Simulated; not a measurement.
# Relaxing palladium (A15)

Theory: DFT, r2SCAN, plane waves (500 eV) with PAW, scalar-relativistic. The PAW files were generated under PBE, with cores re-solved for the functional.

k-point mesh 5×5×5, Fermi-Dirac smearing 0.05 eV, starting moments 0.50 ×8 μB. Cell and atoms relax.

Starting structure:

```yaml
crystal:
  lattice:
    - [4.9008408999, 0.0, 0.0]
    - [0.0, 4.9008408999, 0.0]
    - [0.0, 0.0, 4.9008408999]
  atoms:
    - { symbol: Pd, position: [0.0, 0.0, 0.0], spin: 0.5 }
    - { symbol: Pd, position: [0.5, 0.5, 0.5], spin: 0.5 }
    - { symbol: Pd, position: [0.25, 0.0, 0.5], spin: 0.5 }
    - { symbol: Pd, position: [0.75, 0.0, 0.5], spin: 0.5 }
    - { symbol: Pd, position: [0.5, 0.25, 0.0], spin: 0.5 }
    - { symbol: Pd, position: [0.5, 0.75, 0.0], spin: 0.5 }
    - { symbol: Pd, position: [0.0, 0.5, 0.25], spin: 0.5 }
    - { symbol: Pd, position: [0.0, 0.5, 0.75], spin: 0.5 }
hamiltonian:
  xc: r2scan
  pseudopotentials:
    kind: paw
    paw:
      Pd: "pseudopotentials/Pd.paw"
basis:
  ecutwfc: 500
  fft_grid_basis: typed
kpoints:
  mp_grid: { grid: [5, 5, 5], shift: [0, 0, 0] }
magnetization:
  spin_polarized: true
scf:
  occupations: { method: fermi_dirac, width: 0.05 }
relax:
  max_steps: 60
  f_tol: 0.01
  cell: {}
```

Question: What cell does the relaxation end in?

Answer: Pm-3n with a = 4.968 Å; 15.33 Å³ per atom against 14.71 at the start (4.2 %).

Question: How much energy does the relaxation gain?

Answer: 14.8 meV per atom.

Question: Which magnetic state does it end in?

Answer: non-magnetic.

The r2SCAN relaxation behind this (8 atoms in its input) took 2.4 min of wall time on 2 threads (processor not recorded). The program was a development build.
